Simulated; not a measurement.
Method: DFT PBE, scalar-relativistic, plane waves, PAW. All cells share a 420 eV cutoff and Γ-centred k meshes spaced about 0.3 Å⁻¹ or finer (0.25 for metals, 2π included). No spin polarisation.

Relaxed structures of Sc2NF3, with energies over the first row. Coordination counts F or N atoms around Sc (for each partner element, those within 1.25 times its shortest distance or 1.15 times the sum of covalent radii, where it is the nearest in units of that sum or under 1.3; a plus sign parts groups by distance over the sum of covalent radii; a slash parts the counts of unlike sites).

| # | form | sites | V (Å³/atom) | coordination | ΔE (meV/atom) |
| --- | --- | --- | --- | --- | --- |
| 1 | P2_1 | Sc 2a, 2a; N 2a; F 2a, 2a, 2a | 13.8 | Sc 6 | 0 |
| 2 | Amm2 | Sc 2b, 2a; N 2a; F 2a, 4e | 13.6 | Sc 1+5/2+4 | 46 |
| 3 | P-4m2 | Sc 2g; N 1d; F 1b, 1a, 1c | 11.6 | Sc 8 | 115 |

A further structure, relaxed alike:

Space group Imm2 (No. 44). a = 3.827 Å, b = 4.074 Å, c = 11.594 Å, α = 90.00°, β = 90.00°, γ = 90.00°
```csv
atom,site,symmetry,x,y,z
Sc,2b,mm2,0.0000,0.5000,0.2309
Sc,2a,mm2,0.5000,0.5000,0.4738
N,2a,mm2,0.5000,0.5000,0.3063
F,2a,mm2,0.0000,0.0000,0.1862
F,2b,mm2,0.0000,0.5000,0.0382
F,2b,mm2,0.5000,0.0000,0.0146
```

**Question.** Where does it fall in the ranking, and at what energy?

**Answer.** It falls between rows 2 and 3, 83 meV/atom above row 1, with space group Imm2 (No. 44) and 15.1 Å³/atom. Counting F or N atoms around Sc, this cell has Sc 5/5+1 and row 1 has Sc 6. Around Sc on its first site lie 2 F at 2.10 Å, 2 N at 2.10 Å and 1 F at 2.23 Å; Sc on its second site is surrounded by 1 N at 1.94 Å, 2 F at 1.97 Å, 2 F at 2.17 Å and 1 F at 2.46 Å; N has 1 Sc at 1.94 Å and 2 Sc at 2.10 Å; F on its first site is surrounded by 2 Sc at 2.10 Å, 1 Sc at 2.46 Å and 4 F at 2.66–2.76 Å; 2 more sites not described.

With atoms moved at random, row 1, row 2 and the further cell came back. Row 3 had no clear such test and can be a saddle point.

Wall-clock times, where recorded: PBE cell relaxation (4 runs, 6 to 12 atoms), 23 s to 3 min each on 1 to 4 threads; PBE phonon run, 15 min on 3 threads. They ran on Arm Neoverse V2. Launch command of the longest: `dft run input.yaml --threads 3 --pin off --max-ram 7680MiB --backend cpu --events-out ev --progress --plain --runs-dir out`. This isn't a like-for-like benchmark. The hosts were shared, so the times are rough. The program was a development build.
